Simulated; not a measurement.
Stackings of close-packed layers of SbPd (capitals for Pd, lower case for the other element), each relaxed to a stress under 0.05 GPa; energies count from the stacking AcBaCb (R-3m).

Level of theory: DFT PBE, scalar-relativistic, plane waves, PAW.

Cutoff 420 eV, Gaussian smearing of 0.10 eV, energies at zero smearing, symmetry of each start kept, no spin polarisation.

| start | atoms | k mesh | excess energy (meV/atom) | excess energy on a denser mesh (meV/atom) | spacing of like layers (Å) | a (Å) | denser mesh |
| --- | --- | --- | --- | --- | --- | --- | --- |
| AbAc | 4 | 12×12×6 | -187.2 | -190.7 | 2.845 | 4.142 | 21×21×12 |
| AcBc* | 4 | 12×12×6 | - | 2.7 | 4.130 | 3.370 | 21×21×12 |
| AcBcAbCb* | 8 | 12×12×3 | -12.4 | -13.0 | 4.100 | 3.383 | 21×21×6 |
| AcBaCbAbCaBc | 12 | 12×12×2 | 24.4 | - | 3.305 | 3.883 | - |

Zero in every row: gap on the mesh (eV).

* ends far from its start.

Spin-orbit coupling is left out, which matters for the bands of heavy elements.

Small energy differences in metals hang on the k mesh (about 10 mJ/m² or 1 to 2 meV/atom on the mesh of the relaxation).

Cost: 4 runs of about 25 core-minutes in all, on Arm Neoverse V1 (shared hosts).